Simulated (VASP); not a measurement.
Wanted: the native input for a VASP 6.6.1 run.

```yaml
Task: single point
Functional: PBE
Potentials_or_basis: VASP PAW PBE potentials, release 64 (Ce, O)
Cutoff: 520 eV
k_mesh: 6 × 6 × 6
Occupations: gaussian, width 0.05 eV
Spin: collinear spin, ferromagnetic start
Starting_moments: "[1.0, 0.0] μB"
Fixed_moment: 4 μB
Hubbard_terms: Ce f U = 5 eV
Further_INCAR_settings: ALGO = Normal; EDIFF = 1e-06; NBANDS = 20
```

The structure of CeO lies in POSCAR:

```
CeO
1.0
    0.0000000000      2.6331826700      2.6331826700
    2.6331826700      0.0000000000      2.6331826700
    2.6331826700      2.6331826700      0.0000000000
Ce O
1 1
Direct
    0.0000000000      0.0000000000      0.0000000000
    0.2500000000      0.2500000000      0.2500000000
```

The cell comes from a database or a generator and needn't be the stable form of this composition.

The input as run:

INCAR

```
ALGO     = Normal         # electronic algorithm
EDIFF    = 1E-6           # SCF threshold, eV
ENCUT    = 520            # plane-wave cutoff, eV
GGA      = PE             # functional
ISIF     = 2              # what is computed and relaxed
ISMEAR   = 0              # smearing method
ISPIN    = 2              # spin polarisation
LASPH    = True           # aspherical terms in the spheres
LCHARG   = False          # write CHGCAR
LDAU     = True           # DFT+U
LDAUJ    = 0 0          
LDAUL    = 3 -1           # shell
LDAUPRINT= 1            
LDAUTYPE = 2            
LDAUU    = 5 0            # U, eV
LMAXMIX  = 6              # l up to which the mixer works
LORBIT   = 11             # projections on sites
LREAL    = False          # projectors in reciprocal space
LWAVE    = False          # write WAVECAR
MAGMOM   = 1 0            # initial moments
NBANDS   = 20             # bands
NELM     = 100            # most SCF steps
NUPDOWN  = 4              # fixed moment
PREC     = Accurate       # precision mode
SIGMA    = 0.05           # smearing width, eV
```

KPOINTS

```
k-points
0
Gamma
  6 6 6
```

Potentials or basis: VASP PAW PBE potentials, release 64 (Ce, O).

Command:

```bash
$ cat potpaw_PBE.64/Ce/POTCAR potpaw_PBE.64/O/POTCAR > POTCAR
$ mpirun -np 1 vasp_std > vasp.out
```

Results of the run:

* Pressure: 30.6 GPa
* Net moment: 4.00 μB per cell
* Site moments: Ce +1.88; O +0.82 μB
* Valence electrons inside the program's atomic spheres: Ce 9.94; O 4.91

Caveat: the magnetic or orbital state may not be the lowest; the moment is held away from its start; the pressure on the cell as given is tens of GPa; the total moment is fixed, so each spin has its own Fermi level.

It took 21 s on 1 thread of Intel(R) Xeon(R) 6975P-C (Granite Rapids), on a shared host, peak memory 0.19 GiB.
